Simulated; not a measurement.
**Two states of EuMnAsF**

```yaml
crystal:
  lattice:
    - [4.28432, 0.00000, 0.00000]
    - [-0.52842, -9.03047, 0.00000]
    - [0.00000, 0.00000, 19.45829]
  atoms:
    - { symbol: Eu, position: [0.53277, 0.33184, 0.55212] }
    - { symbol: Eu, position: [0.99449, 0.64072, 0.44481] }
    - { symbol: As, position: [0.01227, 0.19780, 0.43683] }
    - { symbol: As, position: [0.53507, 0.82246, 0.56048] }
    - { symbol: Mn, position: [0.01424, 0.98763, 0.56317] }
    - { symbol: Mn, position: [0.45976, 0.99467, 0.45618] }
    - { symbol: F, position: [0.51050, 0.50079, 0.43734] }
    - { symbol: F, position: [0.03023, 0.49671, 0.55608] }
```

The numbers come from plane-wave PAW DFT: r2SCAN, dipole correction along c with an applied field of 0.143 V/Å, 500 eV, 4×2×1 Γ-centred k points, fermi-dirac occupations (width 0.0257 eV). Nothing was relaxed.

State A: Eu1 up, Eu2 up, Mn5 up, Mn6 up (collinear spin). State B: Eu1 up, Eu2 up, Mn5 down, Mn6 up (collinear spin).

Problem. Compare the two self-consistent states.

Solution. State B is lower by 23.1 meV an atom at zero smearing.

```csv
state,free energy (meV/atom),largest moment in a small sphere (μB),net moment (μB/cell),gap on mesh (eV),pressure (GPa),largest force (eV/Å)
A,22.9,6.76,24.00,metal,-1.8,2.38
B,0.0,6.75,14.00,0.05 (under the smearing),-2.0,2.42
```

Origin: a slab in vacuum, so it need not be a known compound. Caveats: the exchange-correlation potential is rough where the density is thin; semilocal functionals often miss the gap of such magnets; the k mesh is coarse if the cell is a metal; atoms or cell far from equilibrium; stress is the mean over slab and vacuum; f shells without a U or exact exchange are poorly placed.

Time and hardware: of two timed runs behind this (inputs of 8 atoms), the shorter took 98 s of wall time and the longer 2.4 min, on 4 threads (processor not recorded). The program was a development build.
